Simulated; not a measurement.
The calculation used DFT PBE, scalar-relativistic, plane waves, PAW. Settings: cutoff 420 eV, Γ-centred meshes spaced at most about 0.3 Å⁻¹, and about 0.25 Å⁻¹ or finer for metals (2π included), Gaussian smearing. No spin polarisation.

The zero of energy is the elements' standard structures at the same level; no fitted shifts are applied.

Temperature and zero-point effects are left out. Larger cells and other orderings weren't all tried, so the list isn't exhaustive. Spin–orbit coupling, which can matter for Te, is left out. Kohn–Sham gaps at this level usually fall short of measured ones. The missing spin–orbit coupling can work the other way here. The reference form of Te is held partly by dispersion forces, which this level lacks.

A search for Mg2ZnTe3 gave 11 distinct relaxed structures. Coordination counts Te atoms around Mg and Zn (those within 1.25 times the shortest such distance or 1.15 times the sum of covalent radii, 1.27 where that leaves under three; the shortest distance is added where it exceeds 1.18 times the sum of covalent radii). Cells relaxed within their symmetry can be saddle points.

**Question.** Which structure of Mg2ZnTe3 came out lowest?

**Answer.** The one with Mg and Zn ordered on wurtzite sites, space group P6_3mc (No. 186), reached from: Mg and Zn ordered on wurtzite sites. It has a = 4.516 Å, c = 22.307 Å, 32.8 Å³/atom, a gap of 1.41 eV on the mesh. Mg on its first site has 4 Te at 2.79–2.83 Å; Mg on its second site has 4 Te at 2.79–2.82 Å; around Zn lie 4 Te at 2.68–2.74 Å; around Te on its first site lie 1 Zn at 2.68 Å and 3 Mg at 2.79 Å; 2 more sites not described. Its energy over the elements is −0.727 eV/atom. It lies below the elements, which doesn't yet make it stable against other compounds or structures. An observed structure of this formula, if there is one, may be missing.

```
Mg Zn Te
1.0
     4.51649    0.00000    0.00000
    -2.25824    3.91139    0.00000
     0.00000    0.00000   22.30666
Mg Zn Te
4 2 6
Cartesian
  0.0000 2.6076 7.5272
  0.0000 2.6076 14.8645
  2.2582 1.3038 3.7112
  2.2582 1.3038 18.6806
  0.0000 2.6076 0.0424
  2.2582 1.3038 11.1957
  0.0000 2.6076 2.7265
  0.0000 2.6076 10.3577
  0.0000 2.6076 17.6831
  2.2582 1.3038 6.5297
  2.2582 1.3038 13.8798
  2.2582 1.3038 21.5111
```

**Question.** How much higher is the P6/mmm structure with 31.8 Å³/atom and coordination Mg 6, Zn 12 from 4.2 Å (reached from: ErCo3B2 type (P6/mmm))?

**Answer.** 0.61 eV/atom. It has no gap on its mesh.

**Question.** How much higher is the P-3m1 structure with 25.9 Å³/atom and coordination Mg 6, Zn 6 (reached from: Li3LaP2 type (P-3m1))?

**Answer.** 153 meV/atom. It has no gap on its mesh.

Some types were kept out of the candidates beforehand, so the set may lack a known form.
